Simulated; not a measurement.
All numbers below come from DFT PBE, scalar-relativistic, plane waves, PAW. Settings: cutoff 420 eV, Γ-centred meshes spaced at most about 0.3 Å⁻¹, and about 0.25 Å⁻¹ or finer for metals (2π included), Gaussian smearing. No spin polarisation.

Temperature and zero-point effects are left out.

Task: Order these relaxed structures of Ta4O by energy, lowest first, with the energy over the lowest of them.
A.

```
CELL_PARAMETERS angstrom
2.95552 -4.67645 0.00000
2.95552 4.67645 0.00000
-0.63074 0.00000 2.84469
ATOMIC_POSITIONS crystal
Ta 0.25434 0.74565 0.00000
Ta 0.78026 0.78026 0.60067
Ta 0.74565 0.25434 0.00000
Ta 0.21974 0.21974 0.39933
O 0.50000 0.50000 0.00000
```

B.

```
CELL_PARAMETERS angstrom
4.29459 0.00000 0.00000
0.00000 4.29459 0.00000
0.00000 0.00000 4.29459
ATOMIC_POSITIONS crystal
Ta 0.50000 0.00000 0.00000
Ta 0.00000 0.50000 0.00000
Ta 0.00000 0.00000 0.50000
Ta 0.50000 0.50000 0.50000
O 0.00000 0.00000 0.00000
```

Result: A (0 meV/atom), B (154 meV/atom). Forms: A C2/m; B Pm-3m. Counting Ta atoms around O (those within 1.25 times the shortest such distance or 1.15 times the sum of covalent radii): A has O 6; B has O 6. Origin: A, invented, then shaken at random and relaxed again; B, invented.

These runs have no spin–orbit coupling, which can matter for Ta. Cells relaxed within their symmetry can be saddle points. Some types were kept out of the candidates beforehand, so the set may lack a known form.
